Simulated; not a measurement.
Method: DFT PBE, scalar-relativistic, plane waves, PAW. Plane waves to 420 eV, an 18×18×18 mesh through Γ for the 2-atom cell and 0.10 eV Gaussian smearing; no spin polarisation.

Formation energies are uncorrected and count from the elements' standard states at the same level.

**Question.** Suggest a trial structure for a cubic metal that holds Ti and 1 more element, with a formation energy near −0.48 eV/atom and about 18 Å³ per atom, in a cell of 2 atoms.

**Answer.** TiGe, space group Fm-3m (No. 225). Ti has 6 Ge at 2.60 Å; Ge has 6 Ti at 2.60 Å.

```xyz
2
Lattice="0.0000 2.5963 2.5963 2.5963 0.0000 2.5963 2.5963 2.5963 0.0000" Properties=species:S:1:pos:R:3 pbc="T T T"
Ti    0.0000    0.0000    0.0000
Ge    2.5963    2.5963    2.5963
```

| Property | Result |
| --- | --- |
| Volume per atom | 17.50 Å³ |
| Density | 5.72 g/cm³ |
| Energy over the elements | −0.48 eV/atom |
| Gap on the 18×18×18 mesh of the 2-atom cell | 0 eV (a metal) |

It was reached by relaxing an invented guess, and it needn't be the stable form of this composition. The answer needn't be unique; the calculation gave this one.

Symmetry constrained the relaxation, so the result can be a saddle point.

Wall times with 2 atoms in the input, where recorded: PBE single point (2 runs), 0.58 to 1.6 s each; PBE cell relaxation (2 runs), 2.2 to 12 s each. They ran on one thread of Intel Xeon 6975P-C (Granite Rapids). This isn't a like-for-like benchmark. The hosts were shared, and the program was a development build.
